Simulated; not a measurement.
The elements of this relaxed trial sheet are hidden behind letters. The sheet is periodic along a and b; c holds vacuum.

```
lattice vectors (Å)
   3.4909    0.0000    0.0000
   0.0000    3.4909    0.0000
   0.0000    0.0000   28.4256
fractional positions
X 0.5000 0.5000 0.2814
Z 0.0000 0.5000 0.3221
Z 0.5000 0.0000 0.2408
Z 0.0000 0.5000 0.2408
Z 0.5000 0.0000 0.3221
```

All numbers below come from DFT PBE, scalar-relativistic, plane waves, PAW. The final run on the 5-atom cell used 420 eV, a Γ-centred 8×8×1 mesh, 0.02 eV smearing and collinear spin.

* Layer group: p4/mmm (No. 61)
* In-plane cell: a = 3.491 Å, b = 3.491 Å, γ = 90.0°
* Area per atom: 2.44 Å²
* Thickness between the outermost nuclei: 2.31 Å
* Formation energy: −2.188 eV/atom
* Gap on the 8×8×1 mesh of the 5-atom cell: 0.87 eV
* Net moment per atom: 0.40 μB

Energies are uncorrected and count from the elements' standard states at the same level.

Problem. X is a d-block element of period 6 and Z is a p-block element of period 2. Which elements are they?

Solution. X = W, Z = F, so the formula is WF4. W at height 1.16 Å has 8 F at 2.09 Å; F at height 2.31 Å has 2 W at 2.09 Å and 1 F at 2.31 Å. Other elements may fit the hints; this set was computed.

These runs have no spin–orbit coupling, which can matter for W. Kohn–Sham gaps at this level usually fall short of measured ones. Another magnetic order may lie lower. A structure relaxed within its symmetry needn't be a true minimum.

Wall-clock times with 5 atoms in the input, where recorded: PBE single point, 15 s; PBE cell relaxation (3 runs), 30 s to 2.1 min each. They ran on one thread of Arm Neoverse V1. Launch command: `dft run input.yaml --threads 1 --pin off --max-ram 2048MiB --backend cpu --events-out ev --progress --plain --runs-dir out`. The times give a sense of scale, and aren't a controlled comparison. The hosts were shared, so the times are rough. The program was a development build.
